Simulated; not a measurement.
CaTiO3 (perovskite structure)

Computed with an electronic-structure code (plane waves, PAW, 420 eV cutoff): PBE, scalar-relativistic, no spin polarisation, Γ-centred 8×8×8 mesh, 0.05 eV Gaussian smearing. The datasets are the program's generated set soft_2.

```yaml
crystal:
  lattice:
    - [3.88203, 0.00000, 0.00000]
    - [0.00000, 3.88203, 0.00000]
    - [0.00000, 0.00000, 3.88203]
  atoms:
    - { symbol: Ca, position: [0.00000, 0.00000, 0.00000] }
    - { symbol: Ti, position: [0.50000, 0.50000, 0.50000] }
    - { symbol: O, position: [0.00000, 0.50000, 0.50000] }
    - { symbol: O, position: [0.50000, 0.50000, 0.00000] }
    - { symbol: O, position: [0.50000, 0.00000, 0.50000] }
```

The compound is reported in the structure type of the start. The ideal cubic cell shuts out tilts of the octahedra, which such structures often take.

Elastic constants come from the stress of slightly strained cells with relaxed atoms, in GPa, Voigt order xx, yy, zz, yz, xz, xy in the Cartesian frame of the vectors above.

```
332.4  97.8  97.8   0.0   0.0   0.0
 97.8 332.4  97.8   0.0   0.0   0.0
 97.8  97.8 332.4   0.0   0.0   0.0
  0.0   0.0   0.0  95.8   0.0   0.0
  0.0   0.0   0.0   0.0  95.8   0.0
  0.0   0.0   0.0   0.0   0.0  95.8
```

Question: Work out the Voigt, Reuss and Hill moduli.

Answer: Voigt: K = (C11 + C22 + C33 + 2(C12 + C13 + C23))/9 = 176 GPa, G = (C11 + C22 + C33 − C12 − C13 − C23 + 3(C44 + C55 + C66))/15 = 104 GPa. Reuss, from the compliances S = C⁻¹: K = 176 GPa, G = 103 GPa. Hill means: K = 176 GPa, G = 104 GPa.

Question: And Young's modulus, Poisson's ratio, Pugh's ratio and the anisotropy?

Answer: E = 9KG/(3K + G) = 260 GPa, ν = (3K − 2G)/(6K + 2G) = 0.25, K/G = 1.69 (under the 1.75 that Pugh's rule, made for metals, takes as the line between brittle and ductile), universal anisotropy index 5G_V/G_R + K_V/K_R − 6 = 0.05. The eigenvalues of C are 96, 96, 96, 235, 235, 528 GPa, all positive.

Question: What sound velocities and Debye temperature follow for a polycrystal?

Answer: With a density of 3.859 g/cm³ (mean mass 27.2 u, 11.70 Å³/atom), K = 176.0 and G = 103.9 GPa from the unrounded constants, v_l = √((K + 4G/3)/ρ) = 9030 m/s and v_t = √(G/ρ) = 5190 m/s. The mean [(1/v_l³ + 2/v_t³)/3]^(−1/3) is 5760 m/s, and θ_D = (ħ/k_B)(6π²/V)^(1/3) v_m ≈ 760 K, with V the volume an atom. This is the low-temperature, elastic estimate.

For a cubic crystal three numbers say it all: C11 = 332.4, C12 = 97.8, C44 = 95.8 GPa. K = (C11 + 2C12)/3 = 176.0 GPa. The two shear moduli are C44 and C′ = (C11 − C12)/2 = 117.3 GPa, so Zener's ratio C44/C′ is 0.82: the crystal is stiffest along ⟨100⟩ and softest along ⟨111⟩. The Cauchy pressure C12 − C44 is 2.0 GPa; pair forces would make it zero if every atom sat on a centre of inversion, as here.

The equation of state, an independent route, gives B0 = 176 GPa, against 176 GPa here.

Run time: 6 s on 4 threads of Intel(R) Xeon(R) 6975P-C (Granite Rapids) (shared host), peak memory 0.51 GiB.

